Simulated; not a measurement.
Zincblende LaN, relaxed with r2SCAN in a PAW code. It is cubic, F-43m (No. 216); a = 5.605 Å in the conventional setting, 22.01 Å³ an atom. La is surrounded by 4 N at 2.43 Å; N is surrounded by 4 La at 2.43 Å.

The axes x, y and z are those of this cell:
```
La N
1.0
     0.00000    2.80238    2.80238
     2.80238    0.00000    2.80238
     2.80238    2.80238    0.00000
La N
1 1
Direct
  0.00000 0.00000 0.00000
  0.25000 0.25000 0.25000
```

Unstrained: The PBE gap is indirect, 1.172 eV (X to Γ), below the direct gap of 2.256 eV at X. r2SCAN gives an indirect gap of 1.510 eV, from X to Γ; the least direct gap is 2.509 eV at X. With HSE06 the valence top lies at X and the conduction bottom at Γ, 2.170 eV higher; the smallest vertical gap, at X, is 3.196 eV. Meshes: PBE 8×8×8, r2SCAN 8×8×8, HSE06 6×6×6. Strains are changes of length per length, and xy shears are angles. After each strain the atoms were relaxed again with r2SCAN within the symmetry that the strain leaves, so tilts or polar shifts that break it weren't tested; points keep the names that they have in the unstrained zone. These are computed values for a spin-unpolarised cell that may be hypothetical; none is a measurement.

(1) For epitaxial -1.64 % in the xy plane, how far does the free direction move, and what happens to the gap?

(2) Estimate what epitaxial +1.5 % in the plane normal to [111], free normal strain -1.60 % does to the gap.

(3) Apply xy shear, engineering strain (angle) -0.54 %. How far does the gap move, against the unstrained cell?

(4) Order the strained cells by their HSE06 gap, smallest first.
A. epitaxial -1.64 % in the xy plane
B. xy shear, engineering strain (angle) -0.54 %
C. epitaxial +1.5 % in the plane normal to [111]

## Answers

(1) The normal strain at zero normal stress is +2.56 %, 1.56 of the in-plane strain with the sign turned. PBE: the gap goes from 1.172 to 1.142 eV (-0.030 eV). r2SCAN: the gap goes from 1.510 to 1.481 eV (-0.029 eV). HSE06: the gap goes from 2.170 to 2.140 eV (-0.030 eV).

(2) PBE: the gap goes from 1.172 to 1.154 eV (-0.018 eV). r2SCAN: the gap goes from 1.510 to 1.490 eV (-0.020 eV). HSE06: the gap goes from 2.170 to 2.145 eV (-0.025 eV). The r2SCAN energy rises by 3.8 meV an atom.

(3) PBE: the gap goes from 1.172 to 1.168 eV (-0.004 eV). r2SCAN: the gap goes from 1.510 to 1.506 eV (-0.004 eV). HSE06: the gap goes from 2.170 to 2.166 eV (-0.004 eV). The r2SCAN energy rises by 0.1 meV an atom.

(4) A (2.14 eV), C (2.15 eV), B (2.17 eV).

Spin-orbit coupling is left out.

The meshes of the hybrids are coarse, so their gaps aren't converged to the digits shown.

Time and hardware: 15 timed runs behind this (inputs of 2 atoms) took 1.3 to 77 s of wall time each (median 4.1 s), on 2 to 4 threads of Arm Neoverse V1 (where recorded). For example: PBE single point (3 runs), 1.3 to 1.7 s each on 4 threads; PBE band structure, 1.9 s on 2 threads; r2SCAN single point (4 runs), 2.8 to 4.1 s each on 2 to 4 threads; PBE relaxation, 5.8 s on 2 threads; r2SCAN relaxation, 8.4 s on 2 threads; HSE06 single point (4 runs), 38 to 77 s each on 2 to 4 threads. Launch command of the longest: `dft run input.yaml --threads 2 --pin off --max-ram 2211MiB --backend cpu --events-out ev --progress --plain --runs-dir out`. The times give a sense of scale, and aren't a controlled comparison. Some hosts were shared, so the times are rough. The program was a development build.
